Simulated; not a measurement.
Method: DFT PBE, scalar-relativistic, plane waves, PAW. The final run on the 3-atom cell used 420 eV, a Γ-centred 12×12×1 mesh, 0.02 eV smearing and no spin polarisation.

The zero of energy is the elements' standard structures at the same level; no fitted shifts are applied.

Q: Give a relaxed trial structure of a two-dimensional semiconductor made of Hf and S, with a gap near 1.3 eV, a formation energy near −1.58 eV/atom and about 3.8 Å² per atom, in a cell of 3 atoms. Its symmetry should be p-3m1 (No. 72).

A: HfS₂, layer group p-3m1 (No. 72). This is a two-dimensional sheet: the third axis spans vacuum and isn't periodic. Hf at height 1.45 Å has 6 S at 2.56 Å; S at height 0.00 Å has 3 Hf at 2.56 Å.

```
Hf S
1.0
     3.65130    0.00000    0.00000
    -1.82565    3.16212    0.00000
     0.00000    0.00000   30.40483
Hf S
1 2
Cartesian
  0.0000 0.0000 9.0000
  1.8257 1.0540 7.5526
  0.0000 2.1081 10.4474
```

* Area per atom: 3.85 Å²
* Thickness between the outermost nuclei: 2.89 Å
* Energy over the elements: −1.575 eV/atom
* Gap on the 12×12×1 mesh of the 3-atom cell: 1.30 eV

The cell was found from a structure generator's guess, not taken from experiment. The answer needn't be unique; the calculation gave this one.

Spin–orbit coupling, which can matter for Hf, is left out. Kohn–Sham gaps at this level usually fall short of measured ones. The reference form of S is held partly by dispersion forces, which this level lacks. A later test with randomly moved atoms came back to the same energy, though modes that don't fit the test's cell weren't probed.

Wall times with 3 atoms in the input, where recorded: PBE single point, 10 s; PBE cell relaxation (2 runs), 51 to 83 s each. They ran on one thread of Arm Neoverse N1. Launch command: `dft run input.yaml --threads 1 --pin off --max-ram 2048MiB --backend cpu --events-out ev --progress --plain --runs-dir out`. Each time covers all that its run computed. The hosts were shared, so the times are rough. The program was a development build.
